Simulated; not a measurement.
Put WC in P6_3/mmc (No. 194): W on 2c; C on 2a. The cell of WC is invented: species swapped into a database cell of BiPd, with W on the Bi sites and C on the Pd sites.

All numbers below come from DFT PBE, scalar-relativistic, plane waves, PAW. Cutoff 420 eV, Γ-centred mesh, Gaussian smearing, no spin polarisation.

The zero of energy is the elements' standard structures at the same level; no fitted shifts are applied.

Question: Predict the relaxed structure.

Answer:

Space group P6_3/mmc (No. 194). a = 2.942 Å, b = 2.942 Å, c = 5.518 Å, α = 90.00°, β = 90.00°, γ = 120.00°
```
atom  site  symmetry       x       y       z
   W    2c      -6m2  0.3333  0.6667  0.2500
   C    2a      -3m. 0.0000  0.0000  0.0000
```

It has the anti-nickel arsenide type. Around W lie 6 C at 2.19 Å and 6 W at 2.94 Å; C has 6 W at 2.19 Å. Another local minimum with the same sites may exist.

Question: And its energy and gap?

Answer: The formation energy is +0.07 eV/atom. The gap on the 12×12×8 mesh of the 4-atom cell is 0 eV (a metal). A positive value: parting into the elements would lower its energy.

The last run used Gaussian smearing of 0.10 eV. These runs have no spin–orbit coupling, which can matter for W. The reference form of C is held partly by dispersion forces, which this level lacks. Symmetry constrained the relaxation, so the result can be a saddle point. Another cell of the same search, in P-6m2, lies 216 meV/atom lower, so this cell isn't the stable form at this level.

Cost: 3 of the runs behind this (PBE cell relaxation; inputs of 2 to 4 atoms) needed 13 to 45 s of wall time each, on one thread of Arm Neoverse V2. Launch command: `dft run input.yaml --threads 1 --pin off --max-ram 2560MiB --backend cpu --events-out ev --progress --plain --runs-dir out`. The hosts were shared, so the times are rough. The program was a development build.
